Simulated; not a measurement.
Structure: Y3BN4, ordered on the wurtzite lattice (P3m1) with 8 atoms a cell (it has left that coordination), at its r2SCAN minimum. Around B lie 4 N at 1.39–2.18 Å; around Y lie 4 N at 2.25 Å; around Y lie 5 N at 2.20–2.42 Å; around Y lie 4 N at 2.26 Å; around N lie 1 B at 1.39 Å and 3 Y at 2.20 Å; around N lie 4 Y at 2.25–2.26 Å; around N lie 4 Y at 2.25–2.29 Å; around N lie 3 B at 2.18 Å and 2 Y at 2.26–2.42 Å.

Space group P3m1 (No. 156). a = 3.685 Å, b = 3.685 Å, c = 10.732 Å, α = 90.00°, β = 90.00°, γ = 120.00°
```csv
atom,site,symmetry,x,y,z
B,1b,3m.,0.3333,0.6667,0.0267
Y,1b,3m.,0.3333,0.6667,0.4891
Y,1c,3m.,0.6667,0.3333,0.2071
Y,1c,3m.,0.6667,0.3333,0.7705
N,1b,3m.,0.3333,0.6667,0.1560
N,1b,3m.,0.3333,0.6667,0.6989
N,1c,3m.,0.6667,0.3333,0.4202
N,1c,3m.,0.6667,0.3333,0.9815
```

The questions ask for values computed with a plane-wave code on this geometry. These are computed values for a non-magnetic cell that may be hypothetical; none is a measurement.

(1) What gap does r2SCAN give, and where are the band edges?

(2) What does PBE give for the gap (12×12×4 mesh)?

(3) Estimate the gap with PBE+SOC on 12×12×4.

(4) Estimate the gap with HSE06 on 6×6×2.

(5) How does the gap change from r2SCAN to PBE0 (6×6×2)?

(6) Roughly how does the cost of the PBE0 run (6×6×2) compare with r2SCAN's (12×12×4)?

(7) What do these levels agree on?

Results:

(1) With r2SCAN the valence top lies at L and the conduction bottom at Γ, 0.56 eV higher; the smallest vertical gap, at Γ, is 1.02 eV.

(2) PBE gives an indirect gap of 0.43 eV, from L to Γ; the least direct gap is 0.92 eV at Γ. The gap differs by -0.13 eV from r2SCAN's.

(3) PBE+SOC gives an indirect gap of 0.43 eV, from L to Γ; the least direct gap is 0.91 eV at Γ. Spin-orbit coupling itself accounts for 0.00 eV. The gap differs by -0.13 eV from r2SCAN's.

(4) HSE06 gives an indirect gap of 1.08 eV, from L to Γ; the least direct gap is 1.41 eV at Γ. The gap differs by +0.52 eV from r2SCAN's.

(5) The PBE0 gap is indirect, 1.72 eV (L to Γ), below the direct gap of 2.03 eV at Γ. The gap differs by +1.16 eV from r2SCAN's.

(6) About 6 times as much (7 core-minutes against 70 core-seconds, on 4 threads of Intel(R) Xeon(R) Platinum 8259CL CPU @ 2.50GHz (Skylake/Cascade Lake), with other jobs on the host).

(7) r2SCAN covers 20 % of the step from PBE to HSE06, while HSE06 needs about 7 times r2SCAN's rough cost (on a coarser mesh). Spin-orbit coupling moves the least or the direct gap by up to 0.01 eV, so it can be left out where a tenth of an eV counts. All these functionals give a gap of the same kind, indirect.

Only the levels marked +SOC include spin-orbit coupling.

The meshes of the hybrids are coarse, so their gaps aren't converged to the digits shown.
